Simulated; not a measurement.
Structure: an ordered 4-atom cell of LuGaN₂ on the rocksalt lattice (P4/mmm), at its r2SCAN minimum. It is tetragonal, P4/mmm (No. 123); a = 3.217 Å, c = 4.555 Å in the conventional setting, 11.78 Å³ an atom. Around Ga lie 6 N at 2.27–2.28 Å; around N lie 4 Lu at 2.27 Å and 2 Ga at 2.28 Å; around Lu lie 6 N at 2.27–2.28 Å; around N lie 4 Ga at 2.27 Å and 2 Lu at 2.28 Å.

The questions ask for values computed with an electronic-structure code on this geometry. The calculation is non-magnetic, and the structure need not be a phase that has been made.

Question: What gap does r2SCAN give, and where are the band edges?

Answer: r2SCAN gives no gap: the lowest nominally empty band dips 0.75 eV below the top of the last filled one (its bottom at M–A (0.20 of the way from M), the top at Γ), so the cell is a metal or semimetal at this level.

Question: Estimate the gap with PBE on 8×8×6.

Answer: PBE gives no gap: the lowest nominally empty band dips 0.77 eV below the top of the last filled one (its bottom at M–A (0.20 of the way from M), the top at Γ), so the cell is a metal or semimetal at this level.

Question: What does PBE+SOC give for the gap (8×8×6 mesh)?

Answer: PBE+SOC gives no gap: the lowest nominally empty band dips 0.70 eV below the top of the last filled one (its bottom at M–A (0.20 of the way from M), the top at Γ), so the cell is a metal or semimetal at this level. Spin-orbit coupling itself accounts for +0.06 eV.

Question: What do these levels agree on?

Answer: No level opens a gap, but no hybrid is among them, and semilocal functionals can close a real gap.

Only the levels marked +SOC include spin-orbit coupling.

Where an edge lies off the special points, it is a point of the mesh or the k point where a search put PBE's edge or least direct gap, reused for the other functionals, whose own edges may lie a little apart.

Time and hardware: 5 timed runs behind this (inputs of 4 atoms) took 3.7 to 23 s of wall time each (median 15 s), on 2 threads (processor not recorded). Of these: PBE band structure, 3.7 s; r2SCAN single point, 5.6 s; PBE relaxation, 15 s; r2SCAN relaxation, 23 s. The times give a sense of scale, and aren't a controlled comparison. The program was a development build.
